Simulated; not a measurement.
An input:

```yaml
crystal:
  lattice:
    - [0.0, 2.6271391834, 2.6271391834]
    - [2.6271391834, 0.0, 2.6271391834]
    - [2.6271391834, 2.6271391834, 0.0]
  atoms:
    - { symbol: Ni, position: [0.125, 0.125, 0.125] }
    - { symbol: Ni, position: [0.875, 0.875, 0.875] }
hamiltonian:
  xc: blyp
  pseudopotentials:
    kind: paw
    paw:
      Ni: "pseudopotentials/Ni.paw"
basis:
  ecutwfc: 420
  fft_grid_basis: typed
kpoints:
  mp_grid: { grid: [12, 12, 12], shift: [0, 0, 0] }
magnetization:
  spin_polarized: false
scf:
  occupations: { method: fermi_dirac, width: 0.1 }
  lower_state_search: "off"
output:
  stress: true
```

Terminal output

```
Engine: dft, x86_64-unknown-linux-gnu
Pseudopotentials: kind: paw
Pseudopotential: Ni, paw, valence charge 18, recommended cutoff 420 eV (normal) 
Functional definition: BLYP
  parameter beta = 0.0042
  parameter a = 0.04918
  parameter b = 0.132
  parameter c = 0.2533
  parameter d = 0.349
  exchange = b88_x(beta = beta)
  correlation = lyp_c(a = a, b = b, c = c, d = d)
Crystal: 2 atoms, lattice volume = 36.264 Å³
Basis set: ecut = 420 eV, 725 PW (Γ), exchange–correlation on 50×50×50 points (8 copies of the dense FFT grid, shifted against one another)
Bands: 22, of which v1, the nominal top of the filled ones, is band 18 counted from 1 (17 counted from 0)
Symmetry: 48 space group operations
Space group: Fd-3m (ITA 227), of the structure as read, at distance tolerance 3.3e-5 Å
k-points: 72 of 1728
Non-local potential: Ni, projectors of the file, l = 0: 3, l = 1: 2, l = 2: 3, l = 3: 1
PAW form: soft (Blöchl's): semilocal exchange-correlation on the pseudo side does not see the compensation charge
PAW frozen core: Ni, regenerated for the run's functional, and the local potential with it (the file was generated under x = pbe(κ = 0.804, μ = 0.2195149727645171), c = pbe(β = 0.06672455060314922))
PAW one-centre angular grid: Ni, 590 points (default); XC on 64 Gauss nodes
Initial density: superposition of atomic densities (neutral atoms: chi_scale 0, normalization atom), corrected by the library's trained network
Initial wavefunctions: pseudopotential atomic-orbital guess
Functional: x = b88, c = lyp
SCF iter   1: F=—  HF=-11694.787041 eV  |F-HF|=—  |Δ(HF+E_count)|=         —  Δρ=2.49e-2  dr2=1.81e-1  ethr=1.77e-3  ⟨swp⟩=5.3  Hψ=6107  notcnv=0
SCF iter   2: F=—  HF=-11694.805296 eV  |F-HF|=—  |Δ(HF+E_count)|=   1.83e-2  Δρ=3.93e-2  dr2=2.91e-1  ethr=5.04e-4  ⟨swp⟩=2.0  Hψ=3117  notcnv=0
SCF iter   3: F=—  HF=-11694.763290 eV  |F-HF|=—  |Δ(HF+E_count)|=   4.20e-2  Δρ=1.18e-2  dr2=2.40e-2  ethr=5.04e-4  ⟨swp⟩=2.0  Hψ=2533  notcnv=0
SCF iter   4: F=—  HF=-11694.760380 eV  |F-HF|=—  |Δ(HF+E_count)|=   2.91e-3  Δρ=1.58e-3  dr2=4.70e-4  ethr=6.66e-5  ⟨swp⟩=2.5  Hψ=2772  notcnv=0
SCF iter   5: F=—  HF=-11694.760352 eV  |F-HF|=—  |Δ(HF+E_count)|=   2.78e-5  Δρ=5.38e-5  dr2=6.81e-7  ethr=1.30e-6  ⟨swp⟩=2.2  Hψ=2398  notcnv=0
SCF iter   6: F=—  HF=-11694.760343 eV  |F-HF|=—  |Δ(HF+E_count)|=   8.58e-6  Δρ=4.94e-6  dr2=3.91e-9  ethr=2.78e-10  ⟨swp⟩=5.0  Hψ=6694  notcnv=0
SCF iter   7: F=-11694.760343 eV  HF=-11694.760343 eV  |F-HF|=7.09e-10  |Δ(HF+E_count)|=   1.45e-8  Δρ=1.83e-6  dr2=5.61e-10  ethr=1.09e-11  ⟨swp⟩=2.0  Hψ=5488  notcnv=0
SCF 1 converged in 7 iterations: F = -11694.760343 eV  dr2 = 5.61e-10
SCF converged after 7 iterations
Free energy (F): -11694.760343 eV
Harris-Foulkes:  -11694.760343 eV  (|F-HF|=7.09e-10)
Internal energy: -11694.536321 eV  (E = F + TS)
E sigma→0 (E₀):  -11694.648332 eV
Entropy (-TS):   -0.224022 eV (-112.011 meV/atom)
Fermi energy:    9.356395 eV
--- Per-component energies (eV) ---
  E_band       = -865.729375
  E_kinetic    = 563.769216
  E_local      = -9158.232191  (includes V_loc(G=0)·N_el)
  E_nonlocal   = 1269.365496
  E_hartree    = 3864.444238
  E_xc         = -162.915773
  E_vxc        = -209.086631  (∫ρ·V_xc dr)
  E_paw        = -3287.821078  (= ΣΔE_a)
  E_vpaw       = -1060.437312  (= ΣTr[D̂ρ^β])
  E_aug_tail   = 0.000784  (compensation charges beyond the density's cutoff)
  E_ewald      = -4783.154688
  E_core_change = 0.007674  (= ΣΔE_core)
  E_smearing   = -0.224022  (= −TS)
  E_closure    = 0.000000  (closes the sum)
  Σ components = -11694.760343   (vs F -11694.760343, Δ=0.00e0)
--- Stress (GPa, compression-positive) ---
       -2.749618       0.000000       0.000000
        0.000000      -2.749618      -0.000000
        0.000000       0.000000      -2.749618
  P = ⅓ Tr σ = -2.7496 GPa (-27.496 kbar)
```

The BLYP equation of state behind this (2 atoms in its input) took 3.4 s of wall time on 2 threads of AMD EPYC 7R43 (Zen 3). The host was shared, and the program was a development build.
